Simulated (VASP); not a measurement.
# GaN: single point with PBEsol

GaN, a slab with vacuum:

```
CELL_PARAMETERS angstrom
3.23849 0.00000 0.00000
-1.61925 2.80461 0.00000
0.00000 0.00000 21.56000
ATOMIC_POSITIONS crystal
Ga 0.33333 0.66667 0.65424
N 0.00000 0.00000 0.65463
```

The cell was built by a generator and needn't be a form met in nature.

```
Program             : VASP 6.6.1
Task                : single point
Functional          : PBEsol
Potentials or basis : VASP PAW PBE potentials, release 64 (Ga_d, N)
Cutoff              : 520 eV
k mesh              : 12 × 12 × 1
Occupations         : gaussian, width 0.04 eV
Spin                : no spin polarisation
```

The largest force is 0.033 eV/Å. The band gap on the k mesh is 2.02 eV, indirect (least direct gap 2.40 eV).

Forces on the atoms (eV/Å):
```
Ga   0.000  0.000  0.033
N    0.000  0.000 -0.033
```

Levels at points of the mesh, in eV from the valence-band top:
| k point | band 7 | band 8 | band 9 | band 10 | band 11 | band 12 |
| --- | --- | --- | --- | --- | --- | --- |
| (0.00, 0.00, 0.00) | -2.52 | -0.38 | -0.38 | 2.02 | 4.92 | 5.22 |
| (0.50, 0.00, 0.00) | -6.09 | -2.11 | -0.33 | 4.67 | 5.00 | 8.18 |

It took 91 s on 1 thread of Intel(R) Xeon(R) Platinum 8259CL CPU @ 2.50GHz (Skylake/Cascade Lake), on a shared host, peak memory 0.31 GiB.

Caveat: the PAW data sets were made with another functional, which shifts forces and pressure a little. As with any semilocal functional, this PBEsol gap is likely too small.
